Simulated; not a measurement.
LaCu2: Hubbard U by linear response, PBE +U (La: linear-response) (computed with an electronic-structure code, plane waves, PAW)

```xyz
3
Lattice="4.3555 0.0000 0.0000 -2.1778 3.7720 0.0000 0.0000 0.0000 3.7903" Properties=species:S:1:pos:R:3 pbc="T T T"
La    0.0000    0.0000    0.0000
Cu    0.0000    2.5147    1.8952
Cu    2.1778    1.2573    1.8952
```

Run with:

```bash
dft run input.yaml --threads 4 --pin off --max-ram 6144MiB --backend cpu --events-out ev --progress --plain --runs-dir out
```

The input:

```yaml
crystal:
  lattice:
    - [4.3555451644, 1.0e-10, 0.0]
    - [-2.1777725823, 3.7720127597, 0.0]
    - [0.0, 0.0, 3.7903431921]
  atoms:
    - { symbol: La, position: [0.0, 0.0, 0.0] }
    - { symbol: Cu, position: [0.3333333333, 0.6666666667, 0.5] }
    - { symbol: Cu, position: [0.6666666667, 0.3333333333, 0.5] }
basis:
  ecutwfc: 420
  ecutrho_ratio: 4
kpoints:
  mp_grid: { grid: [6, 6, 6] }
hamiltonian:
  xc: pbe
  hubbard:
    sites: [{ species: La, l: f, u_eff: linear-response }]
    lr: { qmesh: [2, 2, 2] }
scf:
  occupations: { method: gaussian, width: 0.05 }
output:
  forces: true
  stress: true
  eigenvalues: true
  populations: true
  hubbard: { sites: [{ species: La, l: f }] }
  dos: { projected: true, de: 0.02 }
  write_density: true
  write_potential: true
  elf: true
  volumetric_format: npy
```

Output (shortened):

```
La: projections on atomic orbitals take those of the free atom [Kr 4d10] 4f0 5s2 5p6 5d1 6s2, of charge +0.00 (hamiltonian.pseudopotentials.projection_atoms); the dataset's partial waves leave at most 1.9e-5 of an orbital's norm unspanned inside its sphere
Cu: projections on atomic orbitals take those of the free atom [Ne] 3s2 3p6 3d10 4s1, of charge +0.00 (hamiltonian.pseudopotentials.projection_atoms); the dataset's partial waves leave at most 2.0e-6 of an orbital's norm unspanned inside its sphere
Engine: dft, aarch64-unknown-linux-gnu
davidson cushion auto → on  (block headroom 5 < Hubbard manifold empty extent 7; pin scf.eigensolver.cushion to override)
LR-U cycle 1: input U_eff = [0.000] eV
Crystal: 3 atoms, lattice volume = 62.272 Å³
[…]
LR-U reference ψ shed before the perturbed-orbit SCFs — 0.02 GiB of wavefunction and exchange-operator storage released
LR-U cycle 1: largest |computed − input| of the U and V asked for = 3.1550 eV
LR-U result after 1 cycle(s), on the 2×2×2 q mesh at shift [0, 0, 0]:
[…]
SCF iter  11: F=-19500.913733 eV  HF=-19500.913733 eV  |F-HF|=1.67e-8  |Δ(HF+E_count)|=   1.15e-6  Δρ=6.37e-6  dr2=3.45e-8  ethr=2.04e-10  ⟨swp⟩=14.8  Hψ=7579  notcnv=0
SCF 2 converged in 11 iterations: F = -19500.913733 eV  dr2 = 3.45e-8
SCF converged after 11 iterations
Free energy (F): -19500.913733 eV
Harris-Foulkes:  -19500.913733 eV  (|F-HF|=1.67e-8)
Internal energy: -19500.910194 eV  (E = F + TS)
E sigma→0 (E₀):  -19500.911964 eV
Entropy (-TS):   -0.003538 eV (-1.179 meV/atom)
Fermi energy:    12.805649 eV
--- Forces (eV/Å), atoms counted from 1 ---
  atom   1  La     0.00000000     0.00000000     0.00000000
  atom   2  Cu     0.00000000     0.00000000     0.00000000
  atom   3  Cu    -0.00000000    -0.00000000     0.00000000
--- Stress (GPa, compression-positive) ---
        0.918643      -0.000000       0.000000
       -0.000000       0.918643       0.000000
        0.000000       0.000000       1.779870
  P = ⅓ Tr σ = 1.2057 GPa (12.057 kbar)
--- Löwdin populations: 3 sites ---
  site symbol       q [e]
     0     La     11.3558
     1     Cu     18.7190
     2     Cu     18.7190
  spilling = 0.004209 (of n_electrons = 49.000000)
--- Occupation matrices: 1 shell (run DFT+U table (all-electron-ortho-atomic); ε = 6.41e-4) ---
  La0 f_4F: site group D6h (6/mmm)
  La0 f_4F -      Tr n = 0.0494  λ = 0.004 0.005 0.005 0.008 0.008 0.010 0.010  [3× z3 0.33 A2u(0.33) | 2× xz2 0.50 E1u(1.00) | 2× z(x2-y2) 0.50 E2u(1.00)]
  Tr n, λ and their labels are of the run-group-symmetrised matrices; stabiliser: 48 of 48 elements of G0×{1,Θ} (closed), max defect 3.3e-17 at τ = 1.4e-4
```

In short: Hubbard U for La (atom 1) = 3.16 eV from χ0 = -0.107 and χ = -0.0801 eV⁻¹; gap on the mesh zero (metallic on this mesh); pressure 1.2 GPa.

Time: 24 s on 4 threads of Arm Neoverse V1, with other jobs on the host, peak memory 0.57 GiB.

Caveats: U wasn't tested against a finer q mesh; a shell that carries U holds about half an electron or less, so its U is sensitive to the projectors and mainly moves empty levels; filled bands differ between k-points; spin–orbit coupling is left out; stress loosely converged; the cell was built on a prototype listed for this compound, which may not be its ambient form.
